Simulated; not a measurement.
Level of theory: DFT PBE, scalar-relativistic, plane waves, PAW. All cells share a 420 eV cutoff and Γ-centred k meshes spaced at most about 0.3 Å⁻¹ (about 0.25 or finer for metals, 2π included). Spin is collinear in cells that carry moments; the others ran without spin or lost their moments.

Temperature and zero-point effects are left out.

Two forms of Cr3As2 were relaxed alike.

A. (opposed moments near 1.7 μB on the magnetic atoms; signs in the order of the file 0 + − 0 0)

```yaml
crystal:
  lattice:
    - [4.07881, 0.00000, 0.00000]
    - [-2.03940, 3.53235, 0.00000]
    - [0.00000, 0.00000, 4.97956]
  atoms:
    - { symbol: Cr, position: [0.66667, 0.33333, 0.30355] }
    - { symbol: Cr, position: [0.00000, 0.00000, 0.57090] }
    - { symbol: Cr, position: [0.00000, 0.00000, 0.03625] }
    - { symbol: As, position: [0.66667, 0.33333, 0.80356] }
    - { symbol: As, position: [0.33333, 0.66667, 0.30356] }
```

B. (no moments)

```yaml
crystal:
  lattice:
    - [4.05241, 0.00000, 0.00000]
    - [-2.02621, 3.50949, 0.00000]
    - [0.00000, 0.00000, 4.89937]
  atoms:
    - { symbol: Cr, position: [0.33333, 0.66667, 0.73879] }
    - { symbol: Cr, position: [0.00000, 0.00000, 0.00000] }
    - { symbol: Cr, position: [0.33333, 0.66667, 0.26121] }
    - { symbol: As, position: [0.00000, 0.00000, 0.50000] }
    - { symbol: As, position: [0.66667, 0.33333, 0.00000] }
```

Question: Which magnetic state is lower, and by how much?

Answer: A is lower, by 31 meV/atom. The two are one arrangement of atoms in two magnetic states, so this is the energy between those states, with the strain that each brings. A has space group P-6m2 (No. 187), 14.3 Å³/atom and no gap on its mesh; B has space group P-6m2 (No. 187), 13.9 Å³/atom and no gap. Both come from invented guesses.

Another magnetic order may lie lower. Cells relaxed within their symmetry can be saddle points.
